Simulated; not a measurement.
Write the native input for the program that does the following.

```
Task                : single point
Functional          : LDA
Potentials or basis : built-in PAW
Cutoff              : 420 eV (not typed: the program's choice for these potentials)
k mesh              : 4 × 6 × 5
Occupations         : gaussian, width 0.05 eV
Spin                : collinear spin, antiferromagnetic start
Starting moments    : [0.6, -0.6, 0.0, 0.0, 0.0, 0.0] μB
Hubbard terms       : Cu d U = 7 eV
Hubbard projectors  : ortho-atomic (the default)
Double counting     : fll (the default)
```

CuF2:

```
Cu F
1.0
     5.18789    0.00000    0.00000
     0.00000    3.18028    0.00000
    -0.00255    0.00000    3.65801
Cu F
2 4
Cartesian
  0.0000 0.0000 0.0000
  2.5939 1.5901 0.0000
  3.5680 0.0000 1.0568
  0.9741 1.5901 1.0568
  1.6173 0.0000 2.6012
  4.2113 1.5901 2.6012
```

The cell comes from a database or a generator and needn't be the stable form of this composition.

The cell isn't the ideal one: another cell of the same crystal, with 6 atoms.

One way to write it, as run:

input.yaml

```yaml
crystal:
  lattice:
    - [5.18789168, 0.0, 0.0]
    - [0.0, 3.1802808, 0.0]
    - [-0.00255377, 0.0, 3.65800758]
  atoms:
    - { symbol: Cu, position: [0.0, 0.0, 0.0], spin: 0.6 }
    - { symbol: Cu, position: [0.5, 0.5, 0.0], spin: -0.6 }
    - { symbol: F, position: [0.6879, 0.0, 0.2889] }
    - { symbol: F, position: [0.1879, 0.5, 0.2889] }
    - { symbol: F, position: [0.3121, 0.0, 0.7111] }
    - { symbol: F, position: [0.8121, 0.5, 0.7111] }
hamiltonian:
  xc: lda
  pseudopotentials: { kind: paw }
  hubbard: { sites: [{ species: Cu, l: d, u_eff: 7.0 }] }
magnetization:
  spin_polarized: true
kpoints:
  mp_grid: { grid: [4, 6, 5] }
scf:
  occupations: { method: gaussian, width: 0.05 }
output:
  forces: true
  stress: true
  eigenvalues: true
```

Potentials or basis: built-in PAW.

Run with:

```console
$ dft run input.yaml --threads 2 --pin off --max-ram 5632MiB --backend cpu --events-out ev --progress --plain --runs-dir out
```

It gave:

| Item | Value |
| --- | --- |
| Pressure | -4.7 GPa |
| Largest force | 1.905 eV/Å |
| Band gap on the k mesh | 1.95 eV |
| Net moment | 0.00 μB per cell |
| Absolute moment | 1.85 μB per cell |
| Site moments | Cu +0.76, -0.76; F +0.02, -0.02 μB |

Caveat: the magnetic or orbital state may not be the lowest; odd divisions of the mesh miss points on the zone boundary, where band edges often lie, so the gap on the mesh can be too wide; the pressure holds a Pulay correction of +1.2 GPa for the finite cutoff; the PAW data sets come from PBE, with cores solved anew for the run's functional, which leaves a small shift of forces and pressure; forces of over 1 eV/Å show positions far from the minimum, so gaps and moduli don't describe the material at rest.

Wall time 36 s on 2 threads of Arm Neoverse V2, on a shared host, peak memory 1 GiB.
